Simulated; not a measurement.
Charge transition levels of H started in the widest void in α-quartz SiO2

Supercell of 73 atoms (a = 9.902 Å, b = 9.902 Å, c = 10.886 Å, α = 90.00°, β = 90.00°, γ = 120.00°), the single k point (¼, ¼, ¼) without its symmetry partners, the program with PAW and plane waves, without spin–orbit coupling. Each charge state was relaxed with PBEsol; other functionals are single points on PBEsol atoms; where several starts ran, each row takes the lowest. The valence top and gap of the host come from its small cell on a dense mesh, with the band extrema sought between the mesh points, lined up by the mean potential. Energies hold the monopole and alignment terms (assumed dielectric constant 4.5) and put the Fermi level at the host's valence top.

PBEsol (host gap 5.72 eV):

| charge | energy less that of q = +1 (eV) | moment (μB) | nearest atoms to the placed atom or the middle of the vacant sites (Å) |
| --- | --- | --- | --- |
| +1 | 0.000 | 0 (no spin) | O 1.05, O 1.57, Si 2.30, Si 2.36 |
| 0 | 4.351 | 1.0 | O 2.33, O 2.34, O 2.36, O 2.36 |
| −1 | 7.648 | 0 (no spin) | Si 1.54, O 2.22, O 2.26, O 2.34 |

Problem. Where do the PBEsol transition levels lie? A level (q/q′) is [E(q′) − E(q)]/(q − q′).

Solution. Among the charges computed, from the valence top: (+1/−1) at 3.82 eV. The state 0 is never the lowest among those computed.

HSE06 (host gap 7.67 eV):

```tsv
charge	energy less that of q = +1 (eV)	moment (μB)	nearest atoms to the placed atom or the middle of the vacant sites (Å)
+1	0.000	0 (no spin)	O 1.05, O 1.57, Si 2.30, Si 2.36
0	5.470	1.0	O 2.33, O 2.34, O 2.36, O 2.36
−1	10.093	0 (no spin)	Si 1.54, O 2.22, O 2.26, O 2.34
```

Problem. Where do the HSE06 transition levels lie? A level (q/q′) is [E(q′) − E(q)]/(q − q′).

Solution. Among the charges computed, from the valence top: (+1/−1) at 5.05 eV. The state 0 is never the lowest among those computed.

Problem. By HSE06 the formation energies against the elements at the valence top are -2.72 eV (q = +1), 2.74 eV (q = 0), 7.37 eV (q = −1). Which of these states is stable with the Fermi level 1.92 eV above the valence top?

Solution. E(q) + q·E_F gives -0.80 eV (q = +1), 2.74 eV (q = 0), 5.45 eV (q = −1), so q = +1 (charges beyond the list could lie lower).

Semilocal functionals tend to spread a hole or an electron that a hybrid traps, and a hybrid on PBEsol atoms lacks the distortion that traps it.

Each state relaxed from few starts and may have missed a lower structure; the structure can change with the charge, also beyond the atoms listed.

Hydrogen is amphoteric here and behaves as a negative-U centre: with both functionals the neutral state is bypassed, and the donor form gives way directly to the acceptor form in the upper half of the gap. The reason is chemical. The proton attaches to an oxygen lone pair, with O–H at 1.05 Å and a second oxygen at 1.57 Å that indicates a strong hydrogen bond, while the hydride binds to electropositive silicon at 1.54 Å. Neutral hydrogen, by contrast, has no close neighbour and keeps the unpaired spin of a nearly free atom. The bonding gained by the two ions thus outweighs the cost of pairing electrons on one centre, favouring disproportionation of well-separated neutral atoms.

HSE06 places the level higher above the valence top, probably largely because that edge itself moves down, yet its fractional position in the gap hardly changes. The energies establish a thermodynamic preference only; whether neutral hydrogen survives long enough to be observed depends on migration and electron-capture barriers.

Time and hardware: 16 of the runs behind this (inputs of 2 to 73 atoms) took 1.5 s to 23 min of wall time each (median 21 s), on 2 to 8 threads of Arm Neoverse V2 (where recorded), plus one NVIDIA GB300 GPU for 9 of the runs. Of these: PBEsol single point (5 runs, 2 to 72 atoms), 1.5 to 27 s each on 7 to 8 threads, plus one NVIDIA GB300 GPU for 3 of the runs; HSE06 single point (8 runs, 2 to 73 atoms), 2.8 s to 23 min each on 2 to 8 threads, plus one NVIDIA GB300 GPU for 4 of the runs; PBEsol relaxation (2 runs, 73 atoms), 17 to 79 s each on 7 to 8 threads, plus one NVIDIA GB300 GPU for one of the runs. Each time covers all that its run computed. Some machines were shared with other jobs. The program was a development build.
